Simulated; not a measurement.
Runs of the program on MnSi. It takes space group F-43m (No. 216, cubic). Conventional cell: a = 5.054 Å, b = 5.054 Å, c = 5.054 Å, α = 90.00°, β = 90.00°, γ = 90.00°. Mn (site symmetry -43m) is surrounded by 4 Si at 2.19 Å. Si (site symmetry -43m) is surrounded by 4 Mn at 2.19 Å. The cell was built by a generator and needn't be a form met in nature.

```tsv
task	level	cell	cutoff (eV)	screening (1/Å)	share of exact exchange	points for each segment of the path	gap on the mesh (eV)	pressure (GPa)	moment (μB)	relaxed volume (Å³/atom)
relaxation of cell and atoms	HSE03	relaxed	420	-	-	-	none	0.0	3.00	(b)
relaxation of cell and atoms	HSE06	relaxed	420	-	-	-	none	0.0	3.00	23.13
relaxation of cell and atoms	PBE0	relaxed	420	-	-	-	none	0.0	3.00	23.10
single point	r2SCAN50	as given	500	-	-	-	none	42.1	3.00	-
relaxation of cell and atoms	PBEsol0	relaxed	420	-	-	-	none	0.0	3.00	22.22
single point	PBEsol0	as given	420	-	-	-	none	(a)	(c)	-
single point	HSE06 form with a typed share of exact exchange	as given	420	0.2	0.5	-	none	40.9	3.00	-
band structure	HSE06	as given	420	-	-	4	none	32.2	2.93	-
relaxation of cell and atoms	HF	relaxed	420	-	-	-	none	0.0	3.00	34.59
band structure	HSEsol	as given	420	-	-	4	none	28.5	2.91	-
single point	HSE06 form with a typed share of exact exchange	as given	420	0.2	0.4	-	none	37.8	3.00	-
relaxation of cell and atoms	HSEsol	relaxed	420	-	-	-	none	0.0	3.00	22.21
```

Alike in all rows: potentials or basis built-in PAW; spin collinear, ferromagnetic start; k mesh 5 × 5 × 5; smearing fermi-dirac 0.05 eV; the mesh is coarse, so values aren't converged.

Question: Estimate the missing entries.

Answer: (a) 21.3; (b) 23.11; (c) 2.33.

Caveats: all runs use coarse meshes; the magnetic or orbital state may not be the lowest; the PAW data sets come from PBE, with cores solved anew for the run's functional, which leaves a small shift of forces and pressure; the volume moved by over 15 % (some runs); the plane-wave basis is chosen anew once the cell has moved, so the energies of steps on either side of that aren't comparable (some runs); the thresholds are loose for stress (some runs); the pressure on the cell as given is tens of GPa (some runs); so large a pressure means that the cell lies far from this level's equilibrium, or that cutoff or potentials fall short (some runs).

A gap of «none» marks a metal or a gap under the smearing width.

Timing: 12 timed runs behind this (inputs of 2 atoms) took 19 s to 5.2 min of wall time each (median 71 s), on 2 threads of AMD EPYC 7R13 (Zen 3) or Arm Neoverse V1, plus one NVIDIA H100 GPU for 10 of the runs. For example: r2SCAN50 single point, 19 s on one NVIDIA H100 GPU, with 2 threads; HSEsol band structure, 46 s on one NVIDIA H100 GPU, with 2 threads; HSEsol cell relaxation, 93 s on one NVIDIA H100 GPU, with 2 threads; HSE06 cell relaxation, 2 min on one NVIDIA H100 GPU, with 2 threads; PBE0 cell relaxation, 3.6 min on one NVIDIA H100 GPU, with 2 threads; HF cell relaxation, 5.2 min on one NVIDIA H100 GPU, with 2 threads. This isn't a like-for-like benchmark. The hosts were shared, and the program was a development build.
